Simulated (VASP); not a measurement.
A run of VASP 6.6.1 is set up as follows.

INCAR

```
PREC = Accurate
ENCUT = 520
EDIFF = 1E-6
ISMEAR = 0
SIGMA = 0.05
LREAL = F
LASPH = T
NELM = 100
ALGO = Fast
ISIF = 2
LWAVE = F
LCHARG = F
LDIPOL = T
IDIPOL = 3
DIPOL = 0.5 0.5 0.357
GGA = PE
IVDW = 12
NBANDS = 16
```

Contents of KPOINTS:

```
regular mesh
0
Gamma
  9 9 1
```

File POSCAR:

```
BAs
1.0
    3.3752581874      0.0000000000      0.0000000000
   -1.6876290937      2.9230593346      0.0000000000
    0.0000000000      0.0000000000     17.5000000000
B As
2 2
Direct
    0.3333333333      0.6666666667      0.2571428571
    0.3333333333      0.6666666667      0.4571428571
    0.6666666667      0.3333333333      0.2571428571
    0.6666666667      0.3333333333      0.4571428571
```

Potentials or basis: VASP PAW PBE potentials, release 64 (B, As).

The run is started by

```sh
$ cat potpaw_PBE.64/B/POTCAR potpaw_PBE.64/As/POTCAR > POTCAR
$ mpirun -np 1 vasp_std > vasp.out
```

What does it give for the largest force?

0.295 eV/Å.

Predict the band gap on the k mesh.

0.52 eV, indirect (least direct gap 0.65 eV).

Estimate the dispersion energy per atom.

-0.192 eV.

Forces in eV/Å, atoms in the order of the input:
```
B    0.000  0.000 -0.209
B    0.000  0.000  0.209
As   0.000  0.000 -0.295
As   0.000  0.000  0.295
```

Run time: the PBE+D3(BJ) single point behind this (4 atoms in its input) took 1.8 min (wall time) on one MPI rank of AMD EPYC 7R43 (Zen 3). The host was shared, so the time is rough.
